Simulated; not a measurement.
## Equation of state of mercury, bcc

Theory: DFT, LDA (PW92), plane waves (420 eV) with PAW, scalar-relativistic. The PAW files were generated under PBE, with cores re-solved for the functional.

The cell is scaled uniformly from the relaxed one, with fractional coordinates and shape fixed. Energies are extrapolated to zero smearing, pressures are those at the given smearing. Magnetic state: spin not included.

```json
{"V (Å³/atom)": "19.757", "E − E₀ (meV/atom)": "74.1", "P (GPa)": "10.22"}
{"V (Å³/atom)": "20.655", "E − E₀ (meV/atom)": "29.7", "P (GPa)": "5.78"}
{"V (Å³/atom)": "21.553", "E − E₀ (meV/atom)": "7.1", "P (GPa)": "2.51"}
{"V (Å³/atom)": "22.451", "E − E₀ (meV/atom)": "0.1", "P (GPa)": "0.15"}
{"V (Å³/atom)": "23.349", "E − E₀ (meV/atom)": "4.2", "P (GPa)": "-1.55"}
{"V (Å³/atom)": "24.247", "E − E₀ (meV/atom)": "16.3", "P (GPa)": "-2.78"}
{"V (Å³/atom)": "25.145", "E − E₀ (meV/atom)": "34.3", "P (GPa)": "-3.64"}
```

(1) Fit a third-order Birch-Murnaghan equation.

Results:

(1) V₀ = 22.52 Å³/atom, B₀ = 49 GPa, B₀′ = 7.4.

Time and hardware: 7 timed runs behind this took 0.83 to 1.3 s of wall time each (median 1.1 s), on 2 threads of Arm Neoverse V2. The hosts were shared with other jobs. The program was a development build.
